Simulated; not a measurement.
Bi started on a B site and Bi started on a B site, 7.83 Å apart on the ideal sites in zincblende BP, 64 atoms, charge 0

All numbers come from an electronic-structure code (PAW, plane waves, no spin–orbit coupling) at the single k point (¼, ¼, ¼) without its symmetry partners. The atoms were relaxed with PBEsol in a fixed cell; other functionals are single points on those atoms unless said otherwise. The valence top and gap of the host come from its small cell on a dense mesh, with the band extrema sought between the mesh points, lined up by the mean potential, PBEsol gap 1.11 eV, r²SCAN gap 1.39 eV.

Relaxed structure:

```
Bi B P
1.0
     9.04038    0.00000    0.00000
     0.00000    9.04038    0.00000
     0.00000    0.00000    9.04038
Bi B P
2 30 32
Cartesian
  9.0144 8.9976 8.9989
  4.4916 4.4777 4.4834
  9.0401 9.0331 4.5188
  9.0404 4.5173 9.0345
  0.0039 4.5127 4.5139
  4.5236 9.0333 9.0347
  4.5201 9.0377 4.5138
  4.5203 4.5129 9.0384
  2.3134 2.3074 9.0310
  2.2099 2.2035 4.5102
  2.3297 6.7164 0.0035
  2.2035 6.8424 4.5229
  6.7236 2.3228 0.0034
  6.8494 2.1970 4.5230
  6.7303 6.7241 9.0303
  6.8339 6.8277 4.5108
  2.3134 9.0302 2.3084
  2.3296 0.0022 6.7175
  2.2102 4.5095 2.2049
  2.2029 4.5225 6.8439
  6.7237 0.0025 2.3234
  6.7302 9.0302 6.7251
  6.8494 4.5227 2.1978
  6.8340 4.5098 6.8285
  9.0358 2.3074 2.3083
  0.0077 2.3225 6.7185
  0.0076 6.7180 2.3233
  9.0347 6.7233 6.7242
  4.5144 2.2037 2.2047
  4.5281 2.1969 6.8443
  4.5281 6.8426 2.1984
  4.5156 6.8276 6.8286
  1.3929 1.3875 1.3882
  1.1008 1.0951 5.6538
  1.1012 5.6529 1.0962
  1.1383 5.6147 5.6156
  5.6583 1.0952 1.0958
  5.6210 1.1328 5.6162
  5.6211 5.6154 1.1334
  5.9141 5.9085 5.9094
  3.4224 3.4165 1.1366
  3.1038 3.0988 5.9592
  3.4101 7.9449 1.0936
  3.4314 7.9244 5.6129
  7.9515 3.4041 1.0934
  7.9305 3.4247 5.6134
  7.6263 7.6218 1.4363
  7.9426 7.9368 5.6574
  3.4225 1.1361 3.4174
  3.4102 1.0919 7.9462
  3.1079 5.9546 3.1029
  3.4315 5.6119 7.9253
  7.9512 1.0922 3.4052
  7.6272 1.4353 7.6236
  7.9306 5.6128 3.4256
  7.9429 5.6559 7.9378
  1.1425 3.4161 3.4171
  1.0982 3.4042 7.9462
  1.0987 7.9450 3.4050
  1.4494 7.6126 7.6140
  5.9667 3.0959 3.0958
  5.6186 3.4246 7.9251
  5.6190 7.9241 3.4256
  5.6621 7.9367 7.9375
```

Chemical potentials μ are those of reference phases of the elements at zero temperature by the same functional (the usual solids, diamond for C, grey Sn, and the molecules H2, N2, O2, F2, Cl2, Br2 and S8).

| functional | E(defect) − E(host) − Σ nμ + q·E_VBM (eV) | monopole (eV) | alignment (eV) | formation energy at E_F = VBM (eV) | moment (μB) | wall time, shared host |
| --- | --- | --- | --- | --- | --- | --- |
| PBEsol | 14.78 | 0.00 | 0.00 | 14.78 | 0 (no spin) | 21 s (relaxation) |
| r²SCAN | 17.06 | 0.00 | 0.00 | 17.06 | 0 (no spin) | 14 s |

r²SCAN one-electron levels near the gap (the ten most localised at most), from the host's valence top:

```csv
level (eV),spin,filling,atoms sharing it,element of the atom with most weight
0.30,both,2.00,48.7,spread
0.30,both,2.00,49.0,spread
1.16,both,2.00,39.5,spread
```

The charge may sit partly in a band of the host, at the cell's one k point and not at the band edge; then the formation energy is too high and the charge correction doesn't apply as it stands.

The runs had no spin polarisation though PBEsol leaves holes or close levels at the Fermi level; a state of higher spin may be lower.

All elements are taken at their own reference at once; growth conditions shift these energies, within the limits that competing phases set.

One k point and a cell of this size can leave errors of several tenths of an eV in such numbers.

Hardware for the timed runs behind this: 8 threads of Intel Xeon 6975P-C. The machines were shared, and the program was a development build.
